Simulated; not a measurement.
## ZnBr$_{2}$ (Pmma) at 2 levels of theory

One geometry, relaxed with PBE; plane waves with PAW potentials, scalar-relativistic. No spin polarisation. Gaps are the least over mesh and band path; pressure is positive in compression.

```cif
data_structure
_symmetry_space_group_name_H-M 'Pmma'
_symmetry_Int_Tables_number 51
_cell_length_a 6.4751
_cell_length_b 3.8738
_cell_length_c 7.4331
_cell_angle_alpha 90.000
_cell_angle_beta 90.000
_cell_angle_gamma 90.000
_cell_volume 186.44
loop_
_atom_site_label
_atom_site_type_symbol
_atom_site_symmetry_multiplicity
_atom_site_Wyckoff_symbol
_atom_site_fract_x
_atom_site_fract_y
_atom_site_fract_z
_atom_site_occupancy
Zn1 Zn 2 a 0.00000 0.00000 0.00000 1
Br1 Br 2 e 0.75000 0.00000 0.24694 1
Br2 Br 2 f 0.75000 0.50000 0.82923 1
```

```tsv
level	cutoff (eV)	k mesh	gap (eV)	pressure (GPa)
PBE	420	4×6×4	2.67	0.0
```

What comes out on the same cell with PBEsol?

| level | cutoff (eV) | k mesh | gap (eV) | pressure (GPa) |
| --- | --- | --- | --- | --- |
| PBEsol | 420 | 4×6×4 | 2.59 | -2.0 |

The cell holds layers, chains or molecules and no dispersion correction was added, so their binding is poorly described.

The structure comes from a generated guess; another structure or a mixture of phases may lie lower.

Wall time of the runs with 6 atoms in the input, where recorded: PBE single point, 2.1 min; PBEsol single point, 2.1 min; PBE cell relaxation, 2.2 min. They ran on one thread of Arm Neoverse V2. This isn't a like-for-like benchmark. The hosts were shared with other jobs. The program was a development build.
